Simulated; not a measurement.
Method: DFT PBE, scalar-relativistic, plane waves, PAW. Settings: cutoff 420 eV, Γ-centred meshes spaced at most about 0.3 Å⁻¹, and about 0.25 Å⁻¹ or finer for metals (2π included), Gaussian smearing. No spin polarisation.

These are static total energies at zero pressure.

Task: Which of these relaxed structures of Na₃ScTlP₃ is the lowest in energy?
A.

```xyz
8
Lattice="3.6745 2.1215 3.7834 -3.6745 2.1215 3.7834 0.0000 -4.2429 3.7834" Properties=species:S:1:pos:R:3 pbc="T T T"
Na    0.0000    2.1215    3.7834
Na   -1.8372   -1.0607    3.7834
Na    1.8372   -1.0607    3.7834
Sc    0.0000    0.0000    0.0000
Tl    0.0000    0.0000    5.6750
P     0.0000   -2.1215    1.8917
P     1.8372    1.0607    1.8917
P    -1.8372    1.0607    1.8917
```

B.

```xyz
8
Lattice="5.3464 0.0000 0.0000 0.0000 5.3464 0.0000 0.0000 0.0000 8.3511" Properties=species:S:1:pos:R:3 pbc="T T T"
Na    0.0000    2.6732    7.8301
Na    2.6732    0.0000    7.8301
Na    0.0000    0.0000    2.5473
Sc    0.0000    0.0000    5.6683
Tl    2.6732    2.6732    4.6222
P     0.0000    2.6732    4.7554
P     2.6732    0.0000    4.7554
P     0.0000    0.0000    8.1508
```

Result: B. The other, A, lies 215 meV/atom higher. Forms: B P4mm; A R-3m. Counting P atoms around Na, Sc and Tl (those within 1.25 times the shortest such distance or 1.15 times the sum of covalent radii; a plus sign parts nearer from farther groups; the shortest distance is added where it is long for a bond; a slash parts the counts of unlike sites): B has Na 1/2+1, Sc 1+4, Tl 4; A has Na 4, Sc 6, Tl 6+6 from 3.7 Å. Both come from invented guesses. The lowest form computed isn't among them: it has space group Cm (No. 8), 30.5 Å³/atom and lies 8 meV/atom below the best shown.

These runs have no spin–orbit coupling, which can matter for Tl. Cells relaxed within their symmetry can be saddle points. Some types were kept out of the candidates beforehand, so the set may lack a known form.
